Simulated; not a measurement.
Computed with DFT PBE, scalar-relativistic, plane waves, PAW. Each cell gets a short relaxation within its symmetry: 420 eV, a coarse mesh through Γ, smearing of 0.15 eV, at most 16 steps to 0.08 eV/Å and 0.8 GPa. No spin polarisation. Energies are free energies per atom, good to some tens of meV/atom, end volumes are rough, and groups of ends are read at 0.1 Å.

Two trial cells of MoH6, not yet relaxed:

A.

```yaml
crystal:
  lattice:
    - [4.20000, 0.00000, 0.00000]
    - [-2.10000, 3.63731, 0.00000]
    - [0.00000, 0.00000, 4.03000]
  atoms:
    - { symbol: H, position: [0.17900, 0.35800, 0.27000] }
    - { symbol: H, position: [0.17900, 0.82100, 0.73000] }
    - { symbol: H, position: [0.64200, 0.82100, 0.27000] }
    - { symbol: H, position: [0.17900, 0.35800, 0.73000] }
    - { symbol: H, position: [0.17900, 0.82100, 0.27000] }
    - { symbol: H, position: [0.64200, 0.82100, 0.73000] }
    - { symbol: Mo, position: [0.00000, 0.00000, 0.00000] }
```

B.

```yaml
crystal:
  lattice:
    - [0.00000, 3.37263, 3.37263]
    - [3.37263, 0.00000, 3.37263]
    - [3.37263, 3.37263, 0.00000]
  atoms:
    - { symbol: H, position: [0.86963, 0.63037, 0.63037] }
    - { symbol: H, position: [0.63037, 0.86963, 0.86963] }
    - { symbol: H, position: [0.63037, 0.86963, 0.63037] }
    - { symbol: H, position: [0.86963, 0.63037, 0.86963] }
    - { symbol: H, position: [0.63037, 0.63037, 0.86963] }
    - { symbol: H, position: [0.86963, 0.86963, 0.63037] }
    - { symbol: Mo, position: [0.00000, 0.00000, 0.00000] }
```

Question: Which is lower as given, and which after relaxing?

Answer: As given, A is lower by 0.87 eV/atom. Relaxed, B is lower by 0.26 eV/atom, so the order turns round. A goes from P-6m2 at 8.8 Å³/atom to P-6m2 at 11.5 Å³/atom and gains 0.24 eV/atom. B goes from F-43m at 11.0 Å³/atom to Fm-3m at 5.2 Å³/atom and gains 1.37 eV/atom. The closest pair in A goes from Mo–H at 1.70 Å to H–H at 1.48 Å. The closest pair in B goes from H–H at 1.14 Å to H–H at 1.85 Å. At the end: counting H atoms around Mo (those within 1.25 times the shortest such distance or 1.15 times the sum of covalent radii), A has Mo 6 and B has Mo 12. The lowest end among all the guesses of this search lies 0.25 eV/atom under the better of the two.

No dispersion correction is applied, so the spacing and binding between layers, chains or molecules are poorly described (P-6m2), and this can change margins and order among such cells. With hydrogen, zero-point motion can shift such differences by 10 meV/atom or more.

Run times: of two of the runs behind this (PBE cell relaxation; inputs of 7 atoms), the shorter took 9.5 s of wall time and the longer 17 s, on one thread of Intel Xeon at 2.7 GHz. Launch command: `dft run input.yaml --threads 1 --pin off --max-ram 2560MiB --backend cpu --events-out ev --progress --plain --runs-dir out`. The hosts were shared with other jobs. The program was a development build.
